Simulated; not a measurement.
# TiS2 (CdI2 type): a single-point run

Aim: a sound single-point run of TiS2 (CdI2 type). The structure is shown as the input types it.

Program: an electronic-structure code. Level of theory: DFT r2SCAN, scalar-relativistic, plane waves, PAW. These are calculated values, not measurements.

1 further run of the same task is left out (it didn't finish). Runs told in other sessions of the task aren't counted.

**1. The starting structure**

Symmetry: P-3m1, No. 164, trigonal system. Conventional cell: a = 3.425 Å, b = 3.425 Å, c = 5.966 Å, α = 90.00°, β = 90.00°, γ = 120.00°. Ti (site symmetry -3m) has 6 S at 2.42 Å in its first shell of neighbours. S (site symmetry 3m) is surrounded by 3 Ti at 2.42 Å.

As a file:

```cif
data_structure
_symmetry_space_group_name_H-M 'P 1'
_symmetry_Int_Tables_number 1
_cell_length_a 3.4249
_cell_length_b 3.4249
_cell_length_c 5.9663
_cell_angle_alpha 90.000
_cell_angle_beta 90.000
_cell_angle_gamma 120.000
_cell_volume 60.61
loop_
_atom_site_label
_atom_site_type_symbol
_atom_site_fract_x
_atom_site_fract_y
_atom_site_fract_z
_atom_site_occupancy
Ti1 Ti 0.00000 0.00000 0.00000 1
S1 S 0.33333 0.66667 0.23493 1
S2 S 0.66667 0.33333 0.76507 1
```

**2. Input and run**

input.yaml reads:

```yaml
crystal:
  lattice:
    - [3.424941017489, -2.886750767612e-11, 0.0]
    - [-1.71247050872, 2.966085927624, 0.0]
    - [0.0, 0.0, 5.9663178022]
  atoms:
    - { symbol: Ti, position: [0.0, 0.0, 0.0] }
    - { symbol: S, position: [0.3333333333333, 0.6666666666667, 0.2349302421] }
    - { symbol: S, position: [0.6666666666667, 0.3333333333333, 0.7650697579] }
basis:
  ecutwfc: 500
  ecutrho_ratio: 4
kpoints:
  mp_grid: { grid: [1, 1, 1] }
hamiltonian:
  xc: r2scan
scf:
  occupations: { method: gaussian, width: 0.05 }
  max_iter: 80
output:
  forces: true
  stress: true
```

On the command line:

```sh
$ dft run input.yaml --threads 4 --pin off --max-ram 7168MiB --backend cpu --events-out ev --progress --plain --runs-dir out
```

**Question.** How will this run end, and is anything wrong with its input?

The program finished normally. It gives a pressure of 31 GPa and a largest force of 3.2 eV/Å, which is large; a structure far from rest gives such values too, whatever the setting.

Look at the input: kpoints.mp_grid.grid is [1, 1, 1]. Band dispersion is ignored when only one k-point is used.

The test: set kpoints.mp_grid.grid to [12, 12, 6].

Time and hardware: of two timed runs behind this (inputs of 3 atoms), the shorter needed 0.92 s of wall time and the longer 21 s, on 4 threads of Arm Neoverse V1. For example: r2SCAN single point, 21 s. The hosts were shared, so the times are rough. The program was a development build.
